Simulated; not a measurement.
# Stability checks on a candidate for ZrSeS

It was reached by relaxing an invented guess, and it needn't be the stable form of this composition.

Computed with DFT PBE, scalar-relativistic, plane waves, PAW. Settings of the last relaxation (3-atom cell): 420 eV, 9×9×1 k points, Gaussian smearing of 0.02 eV, no spin polarisation.

The sheet is periodic along a and b; c holds vacuum.

```
Zr Se S
1.0
     3.74203    0.00000    0.00000
    -1.87102    3.24069    0.00000
     0.00000    0.00000   29.78557
Zr Se S
1 1 1
Direct
  0.00000 0.00000 0.28155
  0.33333 0.66667 0.33656
  0.66667 0.33333 0.23498
```

The zero of energy is the elements' standard structures at the same level; no fitted shifts are applied.

Question: These tests were run: energy against the elements; phonons at Γ. What do they show?

Answer:

| test | result |
| --- | --- |
| energy against the elements | −1.462 eV/atom |
| phonons at Γ | lowest optical mode 107 cm⁻¹ |

It fails none of these tests. Whether a mixture of other phases lies lower isn't tested here. Phonons away from Γ weren't computed.

The reference forms of S and Se are held partly by dispersion forces, which this level lacks. The run for the phonons used a 9×9×1 k mesh.

Wall-clock times, where recorded: PBE single point (3 atoms), 6.2 s; PBE cell relaxation (2 runs, 3 atoms), 43 to 61 s each; PBE phonon run, 3.1 min. They ran on one thread of Arm Neoverse V1. The times give a sense of scale, and aren't a controlled comparison. The hosts were shared, and the program was a development build.
